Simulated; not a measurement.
Theory: DFT PBE, scalar-relativistic, plane waves, PAW. All cells share a 420 eV cutoff and Γ-centred k meshes spaced at most about 0.3 Å⁻¹ (about 0.25 or finer for metals, 2π included). No spin polarisation.

Each guess is relaxed in cell and atoms at zero pressure, on a coarse mesh first where it starts far from rest and then on a converged one. The steps can't lower the symmetry of the start, but it can rise. Energies are static (0 K, no zero-point motion).

Two unrelaxed guesses for SiB₄W:

Guess 1.

```xyz
6
Lattice="4.2493 0.0000 0.0000 -2.1246 3.6800 0.0000 0.0000 0.0000 4.2466" Properties=species:S:1:pos:R:3 pbc="T T T"
Si    0.0000    0.0000    0.0000
B     0.0000    2.4533    1.5158
B     0.0000    2.4533    2.7308
B     2.1247    1.2267    2.7308
B     2.1247    1.2267    1.5158
W     0.0000    0.0000    2.1233
```

Guess 2.

```xyz
6
Lattice="3.3495 0.0000 0.0000 0.0000 3.3495 0.0000 0.0000 0.0000 6.2977" Properties=species:S:1:pos:R:3 pbc="T T T"
Si    0.0000    0.0000    0.0000
B     1.6747    1.6747    2.0377
B     1.6747    1.6747    4.2600
B     0.0000    0.0000    3.1488
B     1.6747    1.6747    3.1488
W     1.6747    1.6747    0.0000
```

Question: Where do they end, and which end is lower?

Answer: Guess 1 ends lower, by 0.47 eV/atom. Guess 1: P6/mmm at 11.1 Å³/atom → P6/mmm at 9.8 Å³/atom; Guess 2: P4/mmm at 11.8 Å³/atom → P4/mmm at 14.0 Å³/atom. Counting B or Si atoms around W (for each partner element, those within 1.25 times its shortest distance or 1.15 times the sum of covalent radii, where it is the nearest in units of that sum or under 1.3; a plus sign parts groups by distance over the sum of covalent radii), the end of guess 1 has W 2+12 and the end of guess 2 has W 6. The end of guess 1 holds B–B pairs (shortest 1.78 Å); the end of guess 2 holds B–B units of three or more atoms (shortest 1.61 Å). End of guess 1. Conventional cell: a = 3.835 Å, c = 4.602 Å. Si is surrounded by 2 W at 2.30 Å and 12 B at 2.63 Å; B has 1 B at 1.78 Å, 3 B at 2.21 Å, 3 W at 2.39 Å and 3 Si at 2.63 Å; W is surrounded by 2 Si at 2.30 Å and 12 B at 2.39 Å. End of guess 2. Conventional cell: a = 3.340 Å, c = 7.518 Å. Around Si lie 4 W at 2.36 Å; B on a site of symmetry 4mm has 1 B at 1.61 Å and 1 W at 2.15 Å; W has 2 B at 2.15 Å and 4 Si at 2.36 Å; 2 more sites not described.

Ends held by symmetry can be saddle points. Neither end is the lowest form computed: that has space group P6/mmm (No. 191) and lies 0.79 eV/atom below the better end. Even the lowest of the cells shown lies +1.00 eV/atom against the elements. These runs have no spin–orbit coupling, which can matter for W.

Some types were kept out of the candidates beforehand, so the set may lack a known form.
